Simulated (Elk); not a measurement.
**Band table of a virtual crystal with nuclear charges 22.45**

```
cell (Å)
  0.0000 1.9019 1.9019
  1.9019 0.0000 1.9019
  1.9019 1.9019 0.0000
atom  nuclear charge  fractional position
  1  22.45  0.0000 0.0000 0.0000
```

The cell is a prototype at a set volume, not relaxed; it needn't be the stable phase.

Computed with Elk 11.2.3 (with local patches); functional LDA, scalar-relativistic. Settings: a Γ-centred 17×17×17 k mesh, Fermi–Dirac smearing of 0.082 eV, R·Kmax = 7.5, lmax = 8, sphere radii Z=22.45 2.35 bohr, no spin polarisation. Methods: all-electron APW+lo with Dirac cores.

This run: fcc structure.

Fractional nuclear charges stand for the mean of neighbouring elements (virtual-crystal approximation).

Elk's basis wasn't converged run by run.

Path points, in fractions of the reciprocal vectors: Γ (0.000, 0.000, 0.000), X (0.500, 0.000, 0.500), U (0.625, 0.250, 0.625), K (0.375, 0.375, 0.750), L (0.500, 0.500, 0.500), W (0.500, 0.250, 0.750). The distance column jumps between branches of the path. Levels in eV from the Fermi level; bands 5 to 10, counted from the lowest band of the run. The gap is zero.

```
# k(1/Å) point b5 b6 b7 b8 b9 b10
0.000 Γ -6.63 0.53 0.53 0.53 2.52 2.52
0.236 - -6.37 0.33 0.66 0.66 2.32 2.58
0.472 - -5.62 -0.20 1.03 1.03 1.80 2.75
0.708 - -4.58 -0.88 1.20 1.63 1.63 3.01
0.944 - -3.64 -1.56 1.02 2.40 2.40 3.31
1.180 - -3.34 -2.12 1.80 3.25 3.25 3.58
1.416 - -3.46 -2.47 3.13 3.80 3.98 3.98
1.652 X -3.56 -2.60 3.84 3.87 4.28 4.28
1.846 - -3.42 -2.49 2.75 3.68 4.23 5.52
2.041 - -3.05 -2.20 1.62 3.22 4.05 7.04
2.236 U -2.53 -1.82 0.69 2.65 3.74 8.67
3.247 K -2.53 -1.82 0.69 2.65 3.74 8.67
3.466 - -1.83 -1.53 -0.10 2.07 3.31 7.73
3.685 - -1.78 -1.03 -0.60 1.67 2.79 6.24
3.904 - -2.55 -0.79 -0.27 1.49 2.23 5.00
4.123 - -3.65 -0.70 0.39 1.55 1.69 3.91
4.342 - -4.79 -0.39 0.80 1.22 1.81 3.06
4.561 - -5.76 0.03 0.83 0.85 2.13 2.62
4.780 - -6.40 0.39 0.61 0.63 2.41 2.52
4.999 Γ -6.63 0.53 0.53 0.53 2.52 2.52
5.238 - -6.36 0.37 0.63 0.63 2.46 2.46
5.476 - -5.61 0.01 0.83 0.83 2.39 2.39
5.715 - -4.59 -0.29 0.84 0.84 2.63 2.63
5.953 - -3.71 -0.10 0.66 0.66 3.19 3.19
6.191 - -3.34 0.45 0.45 0.68 3.70 3.70
6.430 L -3.29 0.37 0.37 1.18 3.90 3.90
6.624 - -3.13 0.10 0.50 0.97 3.88 4.36
6.819 - -2.70 -0.54 0.54 0.87 3.81 5.40
7.014 - -2.10 -1.23 0.06 1.41 3.73 6.65
7.208 - -1.78 -1.46 -0.36 1.93 3.78 8.01
7.403 - -2.14 -0.96 -0.65 2.12 4.08 9.35
7.598 W -2.27 -0.76 -0.76 2.11 4.27 10.16
7.804 - -2.51 -1.55 0.22 2.44 4.28 8.64
8.011 - -3.00 -2.13 1.36 3.09 4.28 7.09
8.217 - -3.40 -2.48 2.64 3.65 4.28 5.56
8.424 X -3.56 -2.60 3.84 3.87 4.28 4.28
```

Cost: the Elk run behind this took 20 s of wall time on one thread of Arm Neoverse N1. The command was `OMP_NUM_THREADS=1 elk`. The host was shared, so the time is rough.
